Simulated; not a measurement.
Rocksalt alloy of MgO and CaO (8 of 32 Mg sites exchanged), 64 atoms

PAW, plane waves. PBEsol relaxation of volume and atoms (shape held) at the single k point (¼, ¼, ¼) without its symmetry partners; single points on the relaxed atoms at the Γ point alone, onto which points of the small cell's zone fold. Arrangement: clustered. No spin–orbit coupling unless named.

Relaxed structure:

```
O Mg Ca
1.0
     8.75878    0.00000    0.00000
     0.00000    8.75878    0.00000
     0.00000    0.00000    8.75878
O Mg Ca
32 24 8
Direct
  0.23719 0.99010 0.01279
  0.24710 0.99839 0.48885
  0.23681 0.50999 0.00686
  0.24637 0.50116 0.49502
  0.76319 0.00994 0.00674
  0.75370 0.00112 0.49497
  0.76272 0.49004 0.01270
  0.75303 0.49836 0.48878
  0.99127 0.24997 0.00352
  0.99894 0.24976 0.49668
  0.00868 0.75000 0.00349
  0.00115 0.74978 0.49664
  0.51226 0.25004 0.01447
  0.50199 0.24981 0.48788
  0.48767 0.75005 0.01450
  0.49813 0.74977 0.48788
  0.99888 0.99984 0.25318
  0.99134 0.99960 0.74634
  0.00108 0.49983 0.25314
  0.00875 0.49964 0.74629
  0.50189 0.99983 0.26194
  0.51236 0.99955 0.73532
  0.49803 0.49980 0.26194
  0.48776 0.49956 0.73535
  0.24699 0.25124 0.26104
  0.23730 0.25956 0.73711
  0.24632 0.74848 0.25484
  0.23683 0.73965 0.74308
  0.75365 0.24845 0.25480
  0.76321 0.23962 0.74296
  0.75293 0.75121 0.26097
  0.76284 0.75950 0.73703
  0.99808 0.00022 0.00561
  0.99816 0.99974 0.49531
  0.00191 0.50022 0.00565
  0.00188 0.49975 0.49530
  0.50347 0.99972 0.49284
  0.49658 0.49972 0.49283
  0.24546 0.25234 0.49456
  0.24194 0.74764 0.01030
  0.24538 0.74741 0.49339
  0.75806 0.24763 0.01029
  0.75467 0.24738 0.49337
  0.75457 0.75232 0.49454
  0.24546 0.99728 0.25528
  0.24535 0.50223 0.25645
  0.24197 0.50198 0.73953
  0.75465 0.00219 0.25643
  0.75809 0.00196 0.73953
  0.75456 0.49726 0.25526
  0.99814 0.24985 0.25452
  0.99811 0.24938 0.74417
  0.00187 0.74986 0.25451
  0.00194 0.74938 0.74421
  0.50344 0.24988 0.25699
  0.49656 0.74989 0.25699
  0.50292 0.00012 0.00677
  0.49702 0.50013 0.00676
  0.24382 0.25233 0.00440
  0.75612 0.75226 0.00432
  0.24390 0.99734 0.74551
  0.75621 0.49727 0.74542
  0.50301 0.24947 0.74306
  0.49710 0.74948 0.74305
```

(1) What are the mean bond lengths by pair (pairs within 1.2 times the sum of covalent radii, less contacts 15 % beyond the pair's median; cation–cation pairs of compounds aside; long ionic contacts are cut short by that bound)?

(2) What gap lies between the top filled and the lowest empty level in the single points?

Results:

(1) Ca–O 2.277 ± 0.061 Å (standard deviation, 48 bonds); Mg–O 2.162 ± 0.066 Å (standard deviation, 144 bonds).

(2) HSE06 5.99 eV (4 min on 7 threads of Neoverse-V2); r²SCAN 5.11 eV (13 s on 7 threads of Neoverse-V2).
